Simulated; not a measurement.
**Mn started on a Si site in rutile SiO2, 72 atoms, charge −2**

All numbers come from an electronic-structure code (PAW, plane waves, no spin–orbit coupling) at the single k point (¼, ¼, ¼) without its symmetry partners. The atoms were relaxed with PBEsol in a fixed cell; other functionals are single points on those atoms unless said otherwise. The valence top and gap of the host come from its small cell on a dense mesh, with the band extrema sought between the mesh points, lined up by the mean potential, PBEsol gap 5.35 eV, HSE06 gap 7.50 eV. The charge correction uses an assumed dielectric constant of 11.

Cell: a = 8.389 Å, b = 8.389 Å, c = 8.036 Å, α = 90.00°, β = 90.00°, γ = 90.00°.

Nearest atoms after relaxation, from the placed atom (for vacancies from the middle of the vacant sites): O at 1.91 Å, O at 1.91 Å, O at 1.92 Å, O at 1.92 Å, O at 1.92 Å, O at 1.92 Å, Si at 2.65 Å, Si at 2.65 Å.

Chemical potentials μ are those of reference phases of the elements at zero temperature by the same functional (the usual solids, diamond for C, grey Sn, and the molecules H2, N2, O2, F2, Cl2, Br2 and S8).

```
functional  E(defect) − E(host) − Σ nμ + q·E_VBM (eV)  monopole (eV)  alignment (eV)  formation energy at E_F = VBM (eV)  moment (μB)                       wall time, shared host
    PBEsol                                       8.95           0.90           -0.22                                9.63          1.0  44 s on 8 threads of EPYC 9R45 (relaxation)
     HSE06                                       9.78           0.90           -0.21                               10.47          1.0            3.1 min on 8 threads of EPYC 9R45
```

HSE06 one-electron levels near the gap (the ten most localised at most), from the host's valence top, not corrected for the charge's images:

| level (eV) | spin | filling | atoms sharing it | element of the atom with most weight |
| --- | --- | --- | --- | --- |
| 2.43 | up | 1.00 | 1.6 | Mn |
| 3.13 | up | 1.00 | 1.4 | Mn |
| 3.42 | up | 1.00 | 1.5 | Mn |
| 3.69 | down | 1.00 | 1.4 | Mn |
| 3.97 | down | 1.00 | 1.5 | Mn |

All elements are taken at their own reference at once; growth conditions shift these energies, within the limits that competing phases set.

One k point and a cell of this size can leave errors of several tenths of an eV in such numbers.
